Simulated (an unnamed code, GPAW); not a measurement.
# hydroquinonedithiol between two Au chains: relaxation, then transmission at several levels, part 2 of 4

Aim: the conductance of hydroquinonedithiol between two Au chains after relaxation, and whether geometry, basis or functional moves it most.

GPAW 26.7.0 and the unnamed code; unnamed-code plane waves; relaxation of the junction with the lead ends held; PAW set soft_1 (the session's first sound run).

So far. Step 2 (Relaxation): The relaxation lowered the energy of the cell by 2.35 eV.

**3. Plane waves, PBE**

A plane-wave run comes first: its basis does not favour the atoms, so it serves as the reference for the orbital bases.

This step: unnamed-code plane waves; Landauer transmission by layers, zero bias; PAW set soft_1 (unnamed code).

Input file input.yaml:

```yaml
crystal:
  lattice:
    - [12.5374058408, 0.0, 0.0]
    - [0.0, 9.0, 0.0]
    - [0.0, 0.0, 37.6669201095]
  atoms:
    - { symbol: Au, position: [0.5, 0.5, 0.0345130421] }
    - { symbol: Au, position: [0.5, 0.5, 0.1035391263] }
    - { symbol: Au, position: [0.5, 0.5, 0.1725652106] }
    - { symbol: Au, position: [0.5, 0.5, 0.2415912948] }
    - { symbol: Au, position: [0.5384129044, 0.4063606288, 0.3068598317] }
    - { symbol: Au, position: [0.4819818482, 0.4929929409, 0.3695943259] }
    - { symbol: S, position: [0.4006150327, 0.5329723247, 0.4233348296] }
    - { symbol: H, position: [0.6284637823, 0.5025179974, 0.449232717] }
    - { symbol: C, position: [0.4615475312, 0.5105914457, 0.4639662143] }
    - { symbol: C, position: [0.5712435318, 0.500326915, 0.4709837898] }
    - { symbol: H, position: [0.270012447, 0.5177793094, 0.4633985601] }
    - { symbol: O, position: [0.2826025253, 0.5139683267, 0.4892832646] }
    - { symbol: C, position: [0.3884603438, 0.5076250293, 0.4943115377] }
    - { symbol: C, position: [0.6088497733, 0.4903977283, 0.5055666696] }
    - { symbol: O, position: [0.7146965619, 0.4842119148, 0.5106065678] }
    - { symbol: H, position: [0.7272402473, 0.4803499435, 0.5364952757] }
    - { symbol: C, position: [0.4260643013, 0.4976593353, 0.5288917022] }
    - { symbol: C, position: [0.535775374, 0.4875147951, 0.5359164552] }
    - { symbol: H, position: [0.3688516572, 0.4954450862, 0.5506429833] }
    - { symbol: S, position: [0.5967387026, 0.4655251279, 0.5765515318] }
    - { symbol: Au, position: [0.5143168987, 0.5044280259, 0.6301438612] }
    - { symbol: Au, position: [0.4584389157, 0.5901044514, 0.693053283] }
    - { symbol: Au, position: [0.5, 0.5, 0.7584087052] }
    - { symbol: Au, position: [0.5, 0.5, 0.8274347894] }
    - { symbol: Au, position: [0.5, 0.5, 0.8964608737] }
    - { symbol: Au, position: [0.5, 0.5, 0.9654869579] }
kpoints:
  mp_grid: { grid: [1, 1, 2] }
hamiltonian:
  xc: pbe
  pseudopotentials: { kind: paw, paw: { folder: soft_1 } }
scf:
  occupations: { method: fermi_dirac, width: 0.1 }
output:
  transmission:
    leads: [[0, 1]]
    e_range: [-2, 2]
    de: 0.025
    kmesh: [1, 1]
    reduced_basis: true
  write_potential: true
  write_density: true
  volumetric_format: npy
  elf: true
```

Run with:

```
$ dft run input.yaml --threads 4 --pin off --max-ram 8192MiB --backend cpu --events-out ev --progress --plain --runs-dir out
```

Numbers of over 12 decimals in the logs are rounded to 6 here.

What it wrote:

```text
[...]
Crystal: 26 atoms, lattice volume = 4250.209 Å³
Basis set: ecut = 420 eV, 82987 PW (Γ)
Bands: 168, of which v1, the nominal top of the filled ones, is band 140 counted from 1 (139 counted from 0)
Symmetry: 1 space group operations
[...]
k-points: 2
[...]
SCF iter   1: F=—  HF=-162313.944825 eV  |F-HF|=—  |Δ(HF+E_count)|=         —  Δρ=2.62e-2  dr2=4.34e1  ethr=3.10e-3  ⟨swp⟩=7.5  Hψ=1627  notcnv=0  defer=19
[...]
SCF iter  14: F=-162304.753436 eV  HF=-162304.753436 eV  |F-HF|=1.40e-7  |Δ(HF+E_count)|=   3.39e-7  Δρ=6.57e-7  dr2=3.39e-8  ethr=3.57e-11  ⟨swp⟩=20.5  Hψ=1800  notcnv=0
SCF 1 converged in 14 iterations: F = -162304.753436 eV  dr2 = 3.39e-8
[...]
transmission: 6 of 55 steps passed
transmission: 11 of 55 steps passed
[...]
transmission: 55 of 55 steps passed
WARN: The output density's exchange-correlation potential varies sharply where the density is thin. Do not read a vacuum level from v_tot or v_xc, or from such a field of the output density. On a cell that repeats whose density bears no net charge and no dipole along the vacuum's axis use v_es (v_loc + v_h of the components); under efield.dipole_correction with no amplitude use v_es + v_field, which holds any externa [...]
SCF converged after 14 iterations
Free energy (F): -162304.753436 eV
[...]
Internal energy: -162304.306730 eV  (E = F + TS)
E sigma→0 (E₀):  -162304.530083 eV
Entropy (-TS):   -0.446706 eV (-17.181 meV/atom)
Fermi energy:    -4.413201 eV
[...]
--- Band table (eV) ---
  k-point 0: bands = [... 136 lower, -4.7489, -4.6395, -4.6328, -4.6162, -4.3660, -4.1224, -3.4000, -2.4726, ... 24 higher]
  k-point 1: bands = [... 136 lower, -4.7546, -4.6569, -4.6265, -4.6140, -4.2852, -4.2030, -3.3711, -2.5071, ... 24 higher]
--- Transmission ---
  basis      : 983 plane waves across, 55 finite elements along
  points     : 1, standing for a mesh of 1 x 1
  filling    : by the input's occupations and mesh, since the crystals that have channels conduct as metals do. If one of these is a semiconductor, that mesh has misplaced its level
  energies   : 161 from -2.000000 to 2.000000 eV about the Fermi level, 0.025000 eV apart; the leads are filled to 0.000000 eV, and channels, transmission and decay are at 0.000000 eV
  crystal 0  : Au1, at the sites [0, 1], period 2.6000 Å, over 20.80 Å; its Hamiltonian steps by up to 53.3 meV: too much for a lead, lay more layers or, if its atoms are ordered, name the step of that order
    offset         : up to 0.0000 Å between an atom of the period and one for which it stands
    filled         : 102.4 meV over the level at which it is neutral
    channels       : 1.000000e0 a spin
    conductance    : 7.0242e13 S/m² at 300 K; may be off by some 0.0 % by where its bands' edges are placed, 72.0 % from the distance to neutral
  junction   : crystal 0 to crystal 0, 0.70 to 35.76 Å
    transmission   : 8.140846e-2 a spin
    conductance    : 8.4558e12 S/m² at 300 K (8.4604e12 on every other energy)
    error estimate : 0.1 % from the energy spacing and 0.0 % from band edges of the leads and from resonances (wavevectors taken as independent; lower de), 194.8 % from the steps of its leads' Hamiltonians or their offsets (lay more layers), 65.8 % from the distance to neutral
    resistance     : 1.0403e-1 Ω µm² beyond half of each lead's own
```

Wall time 48 min (4 threads of Intel Xeon 6975P-C (Granite Rapids), shared host); peak memory 6.6 GiB; 2.5 h of CPU time.

Numbers from this step:

| Item | Value |
| --- | --- |
| free energy | -162304.7534 eV |
| lead level | 0 eV from the Fermi level |
| transmission at the Fermi level (one spin) | 0.08141 |
| open channels of the lead at the Fermi level (one spin) | 1 |
| step of the potential along the lead | 53.3 meV |
| offset of the lead | 0 Å |
| filling of the lead less its bulk value, in size | 102.4 meV |
| conductance | 0.1231 G₀ |

One spin. Transmission, zone mean against energy, zero at the Fermi level:

```csv
energy (eV),"transmission, zone mean"
-2.000,0.0575
-1.900,0.132
-1.800,0.298
-1.700,0.848
-1.650,1.00
-1.600,0.946
-1.500,0.226
-1.425,0.585
-1.400,0.288
-1.300,0.766
-1.250,0.956
-1.200,0.586
-1.100,0.482
-1.000,0.965
-0.975,0.997
-0.900,0.0829
-0.800,0.0606
-0.700,0.0311
-0.600,0.0227
-0.500,0.0211
-0.400,0.0239
-0.300,0.0352
-0.200,0.0494
-0.100,0.0318
0.000,0.0814
0.100,0.719
0.125,0.987
0.200,0.148
0.300,0.0319
0.400,0.0136
0.500,0.00774
0.600,0.00522
0.700,0.00393
0.800,0.00321
0.900,0.00279
1.000,0.00255
1.100,0.00243
1.200,0.00239
1.300,0.00244
1.400,0.00254
1.500,0.00272
1.600,0.00296
1.700,0.00328
1.800,0.00367
1.900,0.00415
2.000,0.00471
```

One spin. Open channels, zone mean against energy, zero at the Fermi level:

energy (eV), open channels, zone mean and a bar from the least value:
```
   -2.000       3.00 ############
   -1.900       3.00 ############
   -1.800       3.00 ############
   -1.700       3.00 ############
   -1.600       3.00 ############
   -1.500       3.00 ############
   -1.400       5.00 ########################
   -1.300       5.00 ########################
   -1.200       5.00 ########################
   -1.100       6.00 ##############################
   -1.000       6.00 ##############################
   -0.900       4.00 ##################
   -0.800       4.00 ##################
   -0.700       4.00 ##################
   -0.600       4.00 ##################
   -0.500       4.00 ##################
   -0.400       4.00 ##################
   -0.300       4.00 ##################
   -0.200       3.00 ############
   -0.100       1.00 
    0.000       1.00 
    0.100       1.00 
    0.200       1.00 
    0.300       1.00 
    0.400       1.00 
    0.500       1.00 
    0.600       1.00 
    0.700       1.00 
    0.800       1.00 
    0.900       1.00 
    1.000       1.00 
    1.100       1.00 
    1.200       1.00 
    1.300       1.00 
    1.400       1.00 
    1.500       1.00 
    1.600       1.00 
    1.700       1.00 
    1.800       1.00 
    1.900       1.00 
    2.000       1.00
```

Crystal 0, spin -, k parallel (0, 0); distinct values, listed up to 1.5 1/Å. The Im kz of the slowest decaying states by energy, zero at the Fermi level:

```csv
energy (eV),decay 1 (Å⁻¹),decay 2 (Å⁻¹),decay 3 (Å⁻¹),decay 4 (Å⁻¹)
-2.000,0.623,0.711,0.711,1.42
-1.800,0.552,0.585,0.585,1.40
-1.600,0.395,0.395,0.469,1.38
-1.400,0.363,1.36,1.40,1.40
-1.200,0.205,1.34,1.38,1.38
-1.000,1.33,1.36,1.37,1.45
-0.800,0.338,1.31,1.34,1.35
-0.600,0.525,0.525,1.29,1.32
-0.400,0.639,0.639,1.27,1.30
-0.200,0.102,0.722,0.722,1.25
0.000,0.122,0.123,0.251,0.787
0.200,0.197,0.197,0.340,0.841
0.400,0.244,0.245,0.408,0.885
0.600,0.279,0.279,0.463,0.923
0.800,0.306,0.306,0.510,0.957
1.000,0.326,0.326,0.549,0.986
1.200,0.342,0.342,0.583,1.01
1.400,0.354,0.354,0.613,1.03
1.600,0.362,0.363,0.639,1.06
1.800,0.367,0.367,0.662,1.04
2.000,0.368,0.369,0.683,1.01
```

Crystal 0, spin -, k parallel (0, 0). Re kz of states that move upwards against energy, zero at the Fermi level:

```csv
energy (eV),channel 1 (Å⁻¹),channel 2 (Å⁻¹),channel 3 (Å⁻¹),channel 4 (Å⁻¹),channel 5 (Å⁻¹),channel 6 (Å⁻¹)
-2.000,-0.692,-0.692,0.644,-,-,-
-1.800,-0.628,-0.628,0.673,-,-,-
-1.600,-0.568,-0.567,0.702,-,-,-
-1.400,-0.510,-0.510,0.259,0.259,0.733,-
-1.200,-0.453,-0.453,0.596,0.596,0.767,-
-1.000,-0.397,-0.396,0.223,0.806,0.908,0.908
-0.800,-0.338,-0.338,0.376,0.854,-,-
-0.600,-0.276,-0.275,0.480,0.916,-,-
-0.400,-0.205,-0.205,0.561,1.01,-,-
-0.200,-0.109,-0.108,0.624,-,-,-
0.000,0.674,-,-,-,-,-
0.200,0.715,-,-,-,-,-
0.400,0.750,-,-,-,-,-
0.600,0.779,-,-,-,-,-
0.800,0.806,-,-,-,-,-
1.000,0.830,-,-,-,-,-
1.200,0.852,-,-,-,-,-
1.400,0.874,-,-,-,-,-
1.600,0.894,-,-,-,-,-
1.800,0.914,-,-,-,-,-
2.000,0.933,-,-,-,-,-
```

The electrostatic potential energy of an electron (with the applied field's), less the Fermi level, planar mean oscillates, so the rows of the table below give means over windows of 2 Å about each position, cut where the curve ends. Its first 14 maxima inside the range that stand out by 2 % of the span (Å: eV): 2.6: 6.10, 5.1: 6.06, 7.8: 6.00, 10.3: 5.73, 12.7: 5.49, 15.0: 5.11, 16.6: 4.52, 18.1: 3.70, 19.6: 3.70, 21.0: 4.52, 22.7: 5.11, 25.0: 5.50, 27.4: 5.73, 29.9: 6.00. Its first 14 minima: 1.3: 4.98, 4.0: 4.94, 6.5: 4.93, 9.1: 4.76, 11.6: 4.58, 14.0: 4.28, 16.0: 4.29, 17.5: 3.50, 18.8: 3.17, 20.2: 3.50, 21.6: 4.29, 23.7: 4.28, 26.0: 4.58, 28.5: 4.76.

Table of electrostatic potential energy of an electron (with the applied field's), less the Fermi level, planar mean by z; means over each step:

z (Å), electrostatic potential energy of an electron (with the applied field's), less the Fermi level, planar mean (eV) and a bar from the least value:
```
        0       5.70 ##############################
        2       5.57 ############################
        4       5.36 #########################
        6       5.44 ##########################
        8       5.56 ############################
       10       5.29 ########################
       12       5.00 ####################
       14       4.67 ###############
       16       4.53 #############
       18       3.59 
       20       3.79 ###
       22       4.62 ###############
       24       4.75 ################
       26       4.98 ####################
       28       5.23 #######################
       30       5.59 ############################
       32       5.57 ############################
       34       5.39 ##########################
       36       5.45 ##########################
```

The valence density, planar mean oscillates, so the rows of the table below give means over windows of 2.57 Å about each position, cut where the curve ends. Its maxima inside the range that stand out by 2 % of the span (Å: e/Å³): 1.3: 0.153, 4.0: 0.151, 6.5: 0.153, 9.1: 0.153, 11.6: 0.152, 14.0: 0.152, 18.5: 0.123, 19.1: 0.123, 23.7: 0.152, 26.0: 0.152, 28.5: 0.153, 31.2: 0.153, 33.7: 0.151, 36.3: 0.153. Its minima: 2.6: 0.0111, 5.1: 0.0108, 7.8: 0.0111, 10.3: 0.0126, 12.8: 0.0155, 15.0: 0.0211, 18.8: 0.118, 22.7: 0.0212, 24.9: 0.0153, 27.4: 0.0126, 29.9: 0.0111, 32.5: 0.0108, 35.0: 0.0111.

Valence density, planar mean against z; means over each step:

```csv
z (Å),"valence density, planar mean (e/Å³)"
1.28,0.0654
3.85,0.0654
6.42,0.0655
8.99,0.0657
11.56,0.0667
14.13,0.0687
16.70,0.0484
19.27,0.0988
21.84,0.0338
24.41,0.0717
26.98,0.0700
29.55,0.0644
32.12,0.0641
34.69,0.0645
37.26,0.0866
```

Valence density in the ca plane at fractional y = 0.511, with atoms of Au and S and H and C and O within 0.2 Å of it. It is the smooth field of the valence electrons, not physical close to the nuclei.

Ten steps, logarithmic in the rise over the least value, from '0' (0 e/Å³) to '9' (14 e/Å³), each cell a mean:
```
00000000000000000000000000000000000000000000
00000000000000000000000000000000000000000000
00000000000000000000000000000000000000000000
00000000000000000000000000000000000000000000
00000000000000000000000011100000000000000000
00000000000000000000000245532100000000000000
00000000000000000000001368754211000000000000
00000000000000000011111256642112221000000000
00001100000000000135433455532234443211100000
11122211111110000134555555544344444334432100
32234332235542100013555444555544444468874211
42234332368975211123554322355532222479986323
42122222479985333345555323455421111368874335
21000011257764444455555555555431000123432234
00000000122322344443335555555542000001100112
00000000000001234432124554323431000000000000
00000000000000112212346874200100000000000000
00000000000000000002457874100000000000000000
00000000000000000000123432000000000000000000
00000000000000000000000000000000000000000000
00000000000000000000000000000000000000000000
00000000000000000000000000000000000000000000
00000000000000000000000000000000000000000000
00000000000000000000000000000000000000000000
```
Columns run along c (16.0 Å, from fractional 0.27 to 0.69 of the cell), rows up along a (12.5 Å). Atoms in or near the plane, at fractional coordinates: Au at (0.37, 0.48), S at (0.42, 0.40), H at (0.45, 0.63), C at (0.46, 0.46), C at (0.47, 0.57), H at (0.46, 0.27), O at (0.49, 0.28), C at (0.49, 0.39), C at (0.51, 0.61), C at (0.53, 0.43), H at (0.55, 0.37), Au at (0.63, 0.51).

ELF in the ca plane at fractional y = 0.511, with atoms of Au and S and H and C and O within 0.2 Å of it. It is the smooth field of the valence electrons, not physical close to the nuclei.

Values in units of 1e-1, 13 rows by 16 columns, each cell a mean:
```
0.0 0.0 0.0 0.0 0.0 0.0 0.0 0.0 0.0 0.0 0.0 0.0 0.0 0.0 0.0 0.0
0.0 0.0 0.0 0.0 0.0 0.0 0.0 0.0 0.0 0.0 0.1 0.5 0.3 0.0 0.0 0.0
0.0 0.0 0.0 0.0 0.1 0.1 0.0 0.0 0.0 0.0 0.2 4.3 4.7 2.5 0.4 0.6
0.3 0.2 0.3 0.2 0.8 0.7 0.2 0.1 0.1 3.9 2.2 4.9 7.4 7.1 4.0 4.6
1.5 1.1 1.8 1.1 2.4 2.2 1.0 1.3 0.4 7.7 8.5 4.4 5.5 2.4 7.7 7.3
3.3 2.8 4.3 2.5 3.6 3.4 2.6 3.7 1.7 2.9 6.0 5.9 6.2 5.8 6.7 6.6
4.4 3.6 6.3 2.9 3.4 3.1 4.2 5.7 4.3 4.6 5.6 4.3 3.7 6.6 3.2 3.5
3.0 2.3 3.8 1.9 1.7 1.7 3.6 3.9 6.0 4.6 5.8 6.0 6.5 5.9 4.7 1.2
1.2 0.8 1.5 0.7 0.3 0.4 1.7 1.5 6.6 8.0 2.8 5.8 3.9 7.2 8.5 0.3
0.2 0.1 0.2 0.1 0.0 0.1 0.2 0.2 3.4 3.6 7.5 6.9 6.3 1.0 2.9 0.1
0.0 0.0 0.0 0.0 0.0 0.0 0.0 0.0 0.3 0.3 1.6 3.3 3.9 0.3 0.0 0.0
0.0 0.0 0.0 0.0 0.0 0.0 0.0 0.0 0.0 0.0 0.0 0.1 0.2 0.0 0.0 0.0
0.0 0.0 0.0 0.0 0.0 0.0 0.0 0.0 0.0 0.0 0.0 0.0 0.0 0.0 0.0 0.0
```
Columns run along c (16.0 Å, from fractional 0.18 to 0.61 of the cell), rows up along a (12.5 Å). Atoms in or near the plane, at fractional coordinates: Au at (0.24, 0.50), Au at (0.37, 0.48), S at (0.42, 0.40), H at (0.45, 0.63), C at (0.46, 0.46), C at (0.47, 0.57), H at (0.46, 0.27), O at (0.49, 0.28), C at (0.49, 0.39), C at (0.51, 0.61), C at (0.53, 0.43), H at (0.55, 0.37).

Electrostatic potential energy in the ca plane at fractional y = 0.511, with atoms of Au and S and H and C and O within 0.2 Å of it. With pseudopotentials it is smooth inside the atoms' cores, unlike the true potential.

Values in eV, 13 rows by 16 columns, each cell a mean:
```
  1   1   1   1   1   1   1   1   1   1   1   1   2   2   2   2
  1   1   1   1   1   1   0   1   1   1   1   1   2   2   2   2
  1   1   1   1  -1  -2  -1   1   1   1   1   1   2   2   2   2
  1   0   0   0 -32 -24  -4   0   1   1   1   2   2   2   2   2
  1  -1 -19 -11 -35 -10 -12 -21  -2   0   1   2   2   1   1   1
 -2  -1 -19 -41 -29 -31 -26 -32 -21 -29  -3   0   0 -17 -16  -5
-18  -8 -24 -26  -7 -32  -9  -3 -29 -43 -10 -23  -8 -40 -39 -16
-18 -44 -26 -32 -34 -42 -10   0  -3  -7  -4 -19  -5  -9  -9  -2
 -5 -21  -7 -24 -27  -7 -11   0   1   1   1   0   1   1   1   2
  1   0 -13 -34 -19   1   0   1   1   1   1   1   2   2   2   2
  1   0  -1  -1   1   1   1   1   1   1   1   1   2   2   2   2
  1   1   1   1   1   1   1   1   1   1   1   1   2   2   2   2
  1   1   1   1   1   1   1   1   1   1   1   1   2   2   2   2
```
Columns run along c (16.0 Å, from fractional 0.39 to 0.82 of the cell; values clipped at the 3rd and 97th percentile), rows up along a (12.5 Å). Atoms in or near the plane, at fractional coordinates: S at (0.42, 0.40), H at (0.45, 0.63), C at (0.46, 0.46), C at (0.47, 0.57), H at (0.46, 0.27), O at (0.49, 0.28), C at (0.49, 0.39), C at (0.51, 0.61), C at (0.53, 0.43), H at (0.55, 0.37), Au at (0.63, 0.51), Au at (0.76, 0.50).

The largest of the program's own error estimates on the conductance is 195 %. T at the Fermi level is 0.0814; the potential still steps by 53.3 meV from one lead period to the next, more than the program accepts for a lead, so the cell is too short for a firm reference, and the program's own error estimates apply.

[end of part 2 of 4]

[Logs are printed without paths, hosts, clocks, repeated set-up lines and the standing remarks that a program may print on its own settings, such as how far it seeks lower states.]

[Hosts, paths, dates, database ids (printed as entryN), source tags and the programs' standing remarks are cut or masked in the printed files.]
